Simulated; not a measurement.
Wanted: the native input for a run.

```
Task                : relaxation of cell and atoms
Functional          : PBEsol
Potentials or basis : built-in PAW
Cutoff              : 420 eV (not typed: the program's choice for these potentials)
k mesh              : 9 × 9 × 9
Occupations         : fermi-dirac, width 0.05 eV
Spin                : no spin polarisation
```

Crystal: MoP.

```
CELL_PARAMETERS angstrom
0.00000 2.65266 2.65266
2.65266 0.00000 2.65266
2.65266 2.65266 0.00000
ATOMIC_POSITIONS crystal
Mo 0.50000 0.50000 0.50000
P 0.00000 0.00000 0.00000
```

The cell was built by a generator and needn't be a form met in nature.

One way to write it, as run:

input.yaml

```yaml
crystal:
  lattice:
    - [0.0, 2.65265912, 2.65265912]
    - [2.65265912, 0.0, 2.65265912]
    - [2.65265912, 2.65265912, 0.0]
  atoms:
    - { symbol: Mo, position: [0.5, 0.5, 0.5] }
    - { symbol: P, position: [0.0, 0.0, 0.0] }
hamiltonian:
  xc: pbesol
  pseudopotentials: { kind: paw }
kpoints:
  mp_grid: { grid: [9, 9, 9] }
scf:
  occupations: { method: fermi_dirac, width: 0.05 }
output:
  forces: true
  stress: true
  eigenvalues: true
relax:
  f_tol: 0.01
  max_steps: 40
  cell: { stress_tol: 0.05 }
```

Potentials or basis: built-in PAW.

The run is started by

```sh
$ dft run input.yaml --threads 2 --pin off --max-ram 5632MiB --backend cpu --events-out ev --progress --plain --runs-dir out
```

It gave:

```yaml
Relaxed_volume: 14.72 Å³/atom
Relaxed_cell: a = 3.466 Å, b = 3.466 Å, c = 3.466 Å, α = 60.00°, β = 60.00°, γ = 60.00°
Space_group_after_relaxing_to_0.05_Å: Fm-3m (No. 225)
Energy_gained_by_relaxing: 441.5 meV/atom
Ionic_steps: 6
Pressure_after_relaxing: 0.0 GPa
Band_gap_on_the_k_mesh: none (metal or under the smearing width)
```

Caveat: the volume moved by over 15 %; the plane-wave basis is chosen anew once the cell has moved, so the energies of steps on either side of that aren't comparable; the PAW data sets come from PBE, with cores solved anew for the run's functional, which leaves a small shift of forces and pressure.

Run time: 4.1 s on 2 threads of Arm Neoverse V2, with other jobs on the host, peak memory 0.3 GiB.
